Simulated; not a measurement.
Computed with DFT PBE, scalar-relativistic, plane waves, PAW. Settings: cutoff 420 eV, Γ-centred meshes spaced at most about 0.3 Å⁻¹, and about 0.25 Å⁻¹ or finer for metals (2π included), Gaussian smearing. No spin polarisation.

Each guess is relaxed in cell and atoms at zero pressure, on a coarse mesh first where it starts far from rest and then on a converged one. The steps can't lower the symmetry of the start, but it can rise. Energies are static (0 K, no zero-point motion).

Two unrelaxed guesses for Be3GeF2:

Guess 1.

```
Be Ge F
1.0
     3.33739    0.00000    0.00000
     0.00000    3.33739    0.00000
     0.00000    0.00000    4.71978
Be Ge F
3 1 2
Direct
  0.50000 0.50000 0.50000
  0.00000 0.00000 0.50000
  0.50000 0.50000 0.00000
  0.00000 0.00000 0.00000
  0.50000 0.00000 0.75000
  0.00000 0.50000 0.25000
```

Guess 2.

```
Be Ge F
1.0
     3.12077    1.80178    2.54810
    -3.12077    1.80178    2.54810
     0.00000   -3.60355    2.54810
Be Ge F
3 1 2
Direct
  0.00000 0.50000 0.00000
  0.50000 0.00000 0.00000
  0.00000 0.00000 0.50000
  0.50000 0.50000 0.50000
  0.75000 0.75000 0.75000
  0.25000 0.25000 0.25000
```

Question: Do they relax into the same structure? If not, which is lower?

Answer: No. Guess 2 ends lower, by 242 meV/atom. Guess 1: P-4m2 at 8.8 Å³/atom → P4/mmm at 11.1 Å³/atom; Guess 2: R-3m at 14.3 Å³/atom → R-3m at 11.5 Å³/atom. The shortest distance is 1.80 Å (Be–F) in the end of guess 1 and 1.93 Å (Be–F) in the end of guess 2. End of guess 1. Conventional cell: a = 3.602 Å, c = 5.128 Å. Be on its first site is surrounded by 4 F at 1.80 Å and 6 Be at 2.55–2.56 Å; Ge has 6 Be at 2.55–2.56 Å; F is surrounded by 4 Be at 1.80 Å; 2 more sites not described. End of guess 2. Conventional cell: a = 4.584 Å, c = 11.331 Å. Be has 2 F at 1.93 Å, 4 Be at 2.29 Å and 2 Ge at 2.29 Å; Ge is surrounded by 6 Be at 2.29 Å, 2 F at 2.37 Å and 6 F at 3.00 Å; F is surrounded by 3 Be at 1.93 Å, 1 Ge at 2.37 Å, 3 F at 2.82 Å and 3 Ge at 3.00 Å.

Ends held by symmetry can be saddle points. Neither end is the lowest form computed: that has space group P-3m1 (No. 164) and lies 10 meV/atom below the better end. Some types were kept out of the candidates beforehand, so the set may lack a known form.
